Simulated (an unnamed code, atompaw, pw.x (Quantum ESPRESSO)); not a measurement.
## Pm (Z = 61): does the PAW (atompaw) potential hold in the solid?

* Element: promethium (Pm)
* Generator: atompaw 4.2.0.5
* Type: PAW
* Functional: PBE
* Relativity: scalar-relativistic
* Frozen core: [Kr] 4d10
* Valence charge: 15
* Reference configuration: 4f5 5s2 5p6 5d0 6s2 6p0
* Partial waves: 5s (bound): rc 1.60 bohr; 6s (bound): rc 2.95 bohr; 5p (bound): rc 2.30 bohr; 6p (bound, empty): rc 3.00 bohr; 5d (bound, empty): rc 3.00 bohr; 5d channel at 1.55 Ry: rc 3.00 bohr; 4f (bound): rc 1.55 bohr; 4f channel at 1.8 Ry: rc 1.55 bohr
* Local potential: bessel scheme, radius 2.55 bohr
* Core correction: smooth core density matched at 2.25 bohr
* Augmentation charge: gaussian compensation charge, radius 2.95 bohr; PAW radius 3.00 bohr; waves and projectors: custom rrkj vanderbiltortho

Atomic tests: cutoffs needed: 55 Ry and 90 Ry (the cutoffs (Ry, on a coarse ladder) from which the occupation-weighted sum of valence levels, in a spherical-Bessel basis at the reference potential, stays within 10 and 1 mRy of its value at 400 Ry); ghost test: no extra level below or beside the all-electron valence levels (s, p, d, f tested) (spherical-Bessel basis up to 400 Ry, 20 bohr box); lowest eigenvalue of the overlap operator: 0.06 (p channel).

Crystal test: bcc Pm in pw.x 7.5, no spin, 12³ k-points, Fermi–Dirac smearing 0.01 Ry, cutoffs 110/900 Ry. The lattice is a test structure that the element need not adopt, and mesh and smearing are coarse. Spin polarisation and strong correlation are left out, which matters for this element.

pw.x input:

```
&control
  calculation='scf', prefix='x', pseudo_dir='./', outdir='./tmp', tstress=.true., disk_io='low'
/
&system
  ibrav=0, nat=1, ntyp=1, ecutwfc=110, ecutrho=900, nbnd=15,
  occupations='smearing', smearing='fd', degauss=0.01
/
&electrons
  conv_thr=1e-09, mixing_beta=0.4, electron_maxstep=70
/
ATOMIC_SPECIES
Pm 1.0 Pm.UPF
CELL_PARAMETERS angstrom
  -1.87556427 1.87556427 1.87556427
  1.87556427 -1.87556427 1.87556427
  1.87556427 1.87556427 -1.87556427
ATOMIC_POSITIONS crystal
Pm 0.0000 0.0000 0.0000
K_POINTS automatic
12 12 12 0 0 0
```

```bash
pw.x < Pm.scf.in > Pm.scf.out
```

**Question.** How does the run end?

**Answer.** It converges; the pressure is 1.34 GPa against -0.08 GPa from all-electron LAPW. This is a poor potential for the solid. The log shows:

```
     using ibrav=0 with symmetry is DISCOURAGED, use correct ibrav instead
     lattice parameter (alat)  =       6.1389  a.u.
     unit-cell volume          =     178.0953 (a.u.)^3
     number of electrons       =        15.00
     number of Kohn-Sham states=           15
     kinetic-energy cutoff     =     110.0000  Ry
     charge density cutoff     =     900.0000  Ry
     scf convergence threshold =      1.0E-09
     Exchange-correlation= SLA PW PBX PBC
     number of k points=    72  Fermi-Dirac smearing, width (Ry)=  0.0100
     iteration #  1     ecut=   110.00 Ry     beta= 0.40
     total energy              =    -565.89817307 Ry
     estimated scf accuracy    <       3.64760027 Ry
     iteration #  2     ecut=   110.00 Ry     beta= 0.40
     total energy              =    -569.14144835 Ry
     estimated scf accuracy    <       5.46320901 Ry
     iteration #  3     ecut=   110.00 Ry     beta= 0.40
     total energy              =    -567.53745881 Ry
     estimated scf accuracy    <       2.13758099 Ry
     iteration #  4     ecut=   110.00 Ry     beta= 0.40
     total energy              =    -570.06310995 Ry
     estimated scf accuracy    <       4.93377969 Ry
     [... 35 iterations left out ...]
     iteration # 40     ecut=   110.00 Ry     beta= 0.40
     total energy              =    -569.21287428 Ry
     estimated scf accuracy    <          4.9E-09 Ry
     iteration # 41     ecut=   110.00 Ry     beta= 0.40
     total energy              =    -569.21287430 Ry
     estimated scf accuracy    <          4.5E-09 Ry
     iteration # 42     ecut=   110.00 Ry     beta= 0.40
     total energy              =    -569.21287427 Ry
     estimated scf accuracy    <          1.0E-09 Ry
     iteration # 43     ecut=   110.00 Ry     beta= 0.40
     the Fermi energy is    15.6878 ev
!    total energy              =    -569.21287428 Ry
     estimated scf accuracy    <          1.3E-10 Ry
     smearing contrib. (-TS)   =      -0.06126977 Ry
     convergence has been achieved in  43 iterations
          total   stress  (Ry/bohr**3)                   (kbar)     P=       13.40
```

Time and hardware: one of the runs behind this, made with atompaw, took 17 s of wall time on one thread of Intel Xeon 6975P-C. Command: `atompaw < Pm.input > Pm.log`. The machine was shared with other jobs, which can slow a run.
